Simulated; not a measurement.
Theory: DFT PBE, scalar-relativistic, plane waves, PAW. All cells share a 420 eV cutoff and Γ-centred k meshes spaced at most about 0.3 Å⁻¹ (about 0.25 or finer for metals, 2π included). No spin polarisation.

Temperature and zero-point effects are left out.

Problem. Order these relaxed structures of Ti4HBr by energy, lowest first, with the energy over the lowest of them.
1.

Space group P-43m (No. 215). a = 4.818 Å, b = 4.818 Å, c = 4.818 Å, α = 90.00°, β = 90.00°, γ = 90.00°
| atom | site | symmetry | x | y | z |
| --- | --- | --- | --- | --- | --- |
| Ti | 4e | .3m | 0.2092 | 0.2092 | 0.2092 |
| H | 1a | -43m | 0.0000 | 0.0000 | 0.0000 |
| Br | 1b | -43m | 0.5000 | 0.5000 | 0.5000 |

2.

Space group P2_1 (No. 4). a = 3.093 Å, b = 11.819 Å, c = 4.946 Å, α = 90.00°, β = 90.51°, γ = 90.00°
| atom | site | symmetry | x | y | z |
| --- | --- | --- | --- | --- | --- |
| Ti | 2a | 1 | 0.2868 | 0.8398 | 0.1311 |
| Ti | 2a | 1 | 0.1489 | 0.4371 | 0.4188 |
| Ti | 2a | 1 | 0.3426 | 0.5544 | 0.8893 |
| Ti | 2a | 1 | 0.1805 | 0.1481 | 0.6745 |
| H | 2a | 1 | 0.8546 | 0.5127 | 0.1054 |
| Br | 2a | 1 | 0.3278 | 0.7583 | 0.6547 |

Solution. 2 (0 meV/atom), 1 (491 meV/atom). Counting Br or H atoms around Ti (for each partner element, those within 1.25 times its shortest distance or 1.15 times the sum of covalent radii, where it is the nearest in units of that sum or under 1.3; a plus sign parts groups by distance over the sum of covalent radii; a slash parts the counts of unlike sites): cell 2 has Ti 2+1/3; cell 1 has Ti 2. Origin: cell 1, invented; cell 2, invented, then shaken at random and relaxed again. Shaken at random and relaxed again, cell 1 falls into cell 2, 0.49 eV/atom lower, so it is a saddle point or a shallow minimum.

With hydrogen, zero-point motion can shift such differences by 10 meV/atom or more. Cells without such a test can be saddle points. Some types were kept out of the candidates beforehand, so the set may lack a known form.
